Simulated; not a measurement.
A run on an ordered 4-atom cell of Ga2PN on the zincblende lattice (R3m) left the output below. Cell and atoms come from a relaxation with r2SCAN.

The cell:
```xyz
4
Lattice="1.7612 1.0168 5.8168 -1.7612 1.0168 5.8168 0.0000 -2.0337 5.8168" Properties=species:S:1:pos:R:3 pbc="T T T"
N     0.0000    0.0000    0.0124
P     0.0000    0.0000    8.7464
Ga    0.0000    0.0000   11.0877
Ga    0.0000    0.0000    1.9663
```

Output, abridged:
```
scf.n_extra_bands = 5 over 18 filled bands (N_el = 36.0): the run solves 23 bands
Functional definition: PBE
Crystal: 4 atoms, lattice volume = 62.503 Å³
Basis set: ecut = 420 eV, 1219 PW (Γ), FFT grids on a1−a3, a2−a3, a3
Bands: 23, of which v1, the nominal top of the filled ones, is band 18 counted from 1 (17 counted from 0)
Symmetry: 6 space group operations
Space group: R3m (ITA 160)
k-points: 65 of 512 (time reversal used)
preconditioner: auto → none  [σ=0.020 eV  ℏωp=28.2 eV]
NSCF: frozen V_eff on 73 k-points
Free energy (F): -8706.390516 eV
Internal energy: -8706.389614 eV  (E = F + TS)
E sigma→0 (E₀):  -8706.390065 eV
Entropy (-TS):   -0.000902 eV (-0.225 meV/atom)
Fermi energy:    9.145137 eV
--- Per-component energies (eV) ---
  E_band       = -76.203270
  E_kinetic    = 431.675446
  E_local      = -4290.390874
  E_nonlocal   = 933.022978
  E_hartree    = 1978.580274
  E_xc         = -259.539117
  E_vxc        = -253.013731
  E_paw        = -4677.565633
  E_vpaw       = -854.652957
  E_ewald      = -2822.172525
  E_smearing   = -0.000902
--- Forces (eV/Å), atoms counted from 1 ---
  atom   1  N       0.00000      0.00000    -0.11824
  atom   2  P       0.00000      0.00000      0.12831
  atom   3  Ga      0.00000      0.00000      0.04820
  atom   4  Ga      0.00000      0.00000    -0.05822
--- Stress (GPa, compression-positive) ---
        3.587994       0.000000       0.000000
        0.000000       3.587994       0.000000
        0.000000       0.000000       4.223530
  P = ⅓ Tr σ = 3.7998 GPa (37.998 kbar)
--- Band table (eV; the first three rows and the last of 65) ---
  k-point 0: bands = […, 1.2913, 6.4107, 6.4107, 7.6574, 8.1054, 9.2128, 9.2128, 13.0441, 14.1068, 14.1068, …]
  k-point 1: bands = […, 1.4736, 5.3535, 6.2414, 7.5209, 7.7307, 8.7909, 9.1693, 13.2904, 14.1737, 14.4633, …]
  k-point 2: bands = […, 1.8922, 4.0204, 5.5495, 5.8702, 6.9440, 8.0220, 10.4239, 12.5264, 13.1757, 14.6220, …]
  k-point 64: bands = […, 3.6587, 4.3131, 6.4568, 6.4568, 9.0338, 9.0338, 9.7916, 12.6730, 13.5378, 14.3817, …]
```

Problem. Which of these blocks stood in the input: relax, gw, phonons, dielectric, magnetization (spin_orbit)?

Solution. None of them. A single point prints forces and stress when the output block asks for them.

Problem. Which k mesh was typed?

Solution. 8×8×8, Γ-centred.

Problem. How were the bands filled?

Solution. With smearing of width σ = 0.02 eV (Fermi-Dirac in this run).

With PBE the bands overlap by 0.28 eV (counted from 1, band 18 peaks at Γ and band 19 bottoms out at L–Γ (0.80 of the way from L)): no gap.

Run as `dft run input.yaml --threads 2 --pin off --max-ram 2211MiB --backend cpu --events-out ev --progress --plain --runs-dir out`.

These are computed values for a spin-unpolarised cell that may be hypothetical; none is a measurement.

Where bands overlap, v1 and c1 are numbered by the electron count and aren't everywhere filled or empty.

Where bands overlap the cell is a metal at that level, and these k meshes limit energies, forces and stress. Overlaps of a few tenths of an eV in semilocal functionals can be an artefact that a hybrid or GW lifts.

Wall-clock times with 4 atoms in the input: PBE band structure, 4.1 s; PBE relaxation, 20 s; r2SCAN relaxation, 34 s. They ran on 2 threads (processor not recorded). This isn't a like-for-like benchmark. The program was a development build.
